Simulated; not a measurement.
ThCr2Si2-type SrFe₂As₂

The computed numbers are results of r²SCAN, scalar-relativistic (collinear spin) in a plane-wave PAW code at 500 eV, Γ-centred 10×10×10 mesh, 0.05 eV Gaussian smearing. The datasets are the program's generated set soft_2.

```
CELL_PARAMETERS angstrom
-1.94106 1.94106 6.50406
1.94106 -1.94106 6.50406
1.94106 1.94106 -6.50406
ATOMIC_POSITIONS crystal
Sr 0.00000 0.00000 0.00000
Fe 0.75000 0.25000 0.50000
Fe 0.25000 0.75000 0.50000
As 0.36698 0.36698 0.00000
As 0.63302 0.63302 0.00000
```

The Crystallography Open Database holds a cell of this formula and space group, from which this one stands far in volume, proportions or bonds. The database's entry of this formula in the relaxed cell's space group, I4/mmm, has axes of 3.924 × 3.924 × 12.364 Å and 19.04 Å³/atom (2008), the relaxed one 3.882 × 3.882 × 13.008 Å and 19.60.

Magnetic state: ferromagnetic, site spin moments Fe 2.99 μB.

The run above is the reference. The same cell was run again with other input settings; several of them aren't fit for production, so the rows show the settings' effect and aren't properties of the material.

```tsv
keys changed	outcome	ΔE (meV/atom)	P (GPa)	gap on the mesh (eV)	cell moment (μB)	largest force component (eV/Å)	SCF iterations	rough core-seconds	new warnings
none (reference)	converged	0.0	0.0	metal	6.17	0.003	–	–	–
basis.ecutwfc: 500 → "18.4 Ry"; scf.lower_state_search: "light"	converged	1318.6	1.3	metal	6.25	0.098	28	600	cutoff below recommended
```

ΔE is the energy with the smearing extrapolated to zero. It is left out where the change alters the Hamiltonian or the spin treatment. The varied runs start from atomic densities (corrected by the program's trained start where that serves), with the default search for lower states unless a row changes it, while the reference went on from a saved state, so a magnet may end in another state whatever the setting.

(1) What happens with these changes: scf.occupations.method: "gaussian" → "methfessel_paxton"; hamiltonian.pseudopotentials: {"kind": "nc"}; scf.mixing.algorithm: "anderson"; scf.mixing.beta: 0.2?

(2) What happens with these changes: scf.occupations.width: 0.05 → null; scf.occupations.method: "gaussian" → "tetrahedron_uncorrected"?

Answers:

(1) outcome converged, P (GPa) -10.2, gap on the mesh (eV) metal, cell moment (μB) 6.29, largest force component (eV/Å) 0.385, SCF iterations 23, rough core-seconds 260, new warnings cutoff below recommended; pbe made norm conserving files.

(2) outcome converged, ΔE (meV/atom) 7.0, P (GPa) 0.1, gap on the mesh (eV) metal, cell moment (μB) 6.19, largest force component (eV/Å) 0.020, SCF iterations 22, rough core-seconds 270, new warnings band table not solved further.

Other pseudopotential files need their own cutoff; where it is too low, pressure and moments show the cutoff and not the files.

1 further run (cut off, refused for memory, with changed atoms or starts, or in doubt) is left out.

Of the reference: The run wasn't fully tested for a lower electronic state. Site moments are of spin, integrated over atomic spheres.

Hardware for the timed runs behind this: 4 threads of Arm Neoverse V1. The hosts were shared with other jobs. The program was a development build.
